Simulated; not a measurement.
The calculation used DFT PBE, scalar-relativistic, plane waves, PAW. All cells share a 420 eV cutoff and Γ-centred k meshes spaced at most about 0.3 Å⁻¹ (about 0.25 or finer for metals, 2π included). No spin polarisation.

Temperature and zero-point effects are left out.

Two forms of Ir₃Rh₂ were relaxed alike.

A.

```
Ir Rh
1.0
    -1.36307    1.36307    9.63259
     1.36307   -1.36307    9.63259
     1.36307    1.36307   -9.63259
Ir Rh
3 2
Direct
  0.89974 0.89974 0.00000
  0.10026 0.10026 0.00000
  0.50000 0.50000 0.00000
  0.30040 0.30040 0.00000
  0.69959 0.69959 0.00000
```

B.

```
Ir Rh
1.0
     2.73997    0.00000    0.00000
    -1.36998    2.37288    0.00000
     0.00000    0.00000   22.11645
Ir Rh
6 4
Direct
  0.33333 0.66667 0.75000
  0.33333 0.66667 0.14955
  0.33333 0.66667 0.35045
  0.66667 0.33333 0.85045
  0.66667 0.33333 0.25000
  0.66667 0.33333 0.64955
  0.33333 0.66667 0.94997
  0.33333 0.66667 0.55003
  0.66667 0.33333 0.05003
  0.66667 0.33333 0.44997
```

Task: Which form is favoured at zero pressure, and by what margin per atom?

Result: A is lower, by 58 meV/atom. A has Ir and Rh ordered on fcc sites, space group I4/mmm (No. 139), 14.3 Å³/atom and no gap on its mesh; B has Ir and Rh ordered on hcp sites, space group P6_3/mmc (No. 194), 14.4 Å³/atom and no gap. Counting all near atoms (those within 1.25 times the shortest distance at each site), A and B both have Ir 12, Rh 12. Both come from invented guesses. Shaken at random and relaxed again, B came back. The lowest form computed isn't among them: it has Ir and Rh ordered on fcc sites, space group R-3m (No. 166), 14.3 Å³/atom and lies 8 meV/atom below the best shown.

Spin–orbit coupling, which can matter for Ir, is left out. Cells without such a test can be saddle points. Some structure types and database cells were kept out of the candidates from the start, so a known form may be missing.
